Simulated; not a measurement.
## ¹¹⁵In nuclear quadrupole resonance in InSb under strain

Cell: a structure deposited in the COD, relaxed with PBE at fixed cell and then changed (z compressed by 3 %, ions relaxed).

```xyz
4
Lattice="5.3570 0.0000 0.0000 0.0000 5.7120 0.0000 0.0000 0.0000 2.9711" Properties=species:S:1:pos:R:3 pbc="T T T"
In    0.0000    0.0000    0.7216
In    2.6785    2.8560   -0.7216
Sb    2.6785    0.0000    2.2186
Sb    0.0000    2.8560    0.7525
```

Sites (sets of like atoms) are named by element and the number of their first atom in this list.

All values are calculated (DFT, PBE, plane waves and PAW, scalar-relativistic, 420 eV cutoff, Γ-centred 9×8×15 k-points, Fermi–Dirac smearing 0.05 eV), not measured.

¹¹⁵In: I = 9/2, Q = 772.0 mb (year-2017 value). Static lattice, zero field.

Task: At which frequencies do the ¹¹⁵In NQR lines lie?

Result: For I = 9/2 and η = 0 the lines are |C_Q|/24 times 1, 2, 3 and 4; η shifts the lowest up most. At large η the states mix, and weaker lines appear at sums of the main ones; lines under 5 % of the strongest are left out.

```csv
site,atoms,V_zz (10²¹ V/m²),C_Q (MHz),η,line frequencies (MHz)
In,"1, 2",-5.67,-106,0.84,"9.76, 11.5, 14.2, 16.6, 21.2"
```

Task: And for In-113 (I = 9/2, Q = 761.0 mb) on In?

Result: C_Q scales with Q to -104 MHz, with lines at 9.62, 11.3, 14.0, 16.4, 20.9 MHz.

The run finds no gap above 0.1 eV (a metal, or nearly one), so the gradients can move by 10 % or more with the k-mesh. Without spin–orbit coupling (the program notes it for In and Sb) the gradients can shift by some per cent, and by up to a factor of two, as the program warns. At this changed cell the PBE pressure is 17 GPa.

The run behind this (4 atoms in its input) took 3 min of wall time on one thread of Intel Xeon Platinum 8259CL (Skylake/Cascade Lake), with a peak memory of 0.88 GiB. Launch command: `dft run input.yaml --threads 1 --pin off --max-ram 3072MiB --backend cpu --events-out ev --progress --plain --runs-dir out`. The host was shared, and the program was a development build.
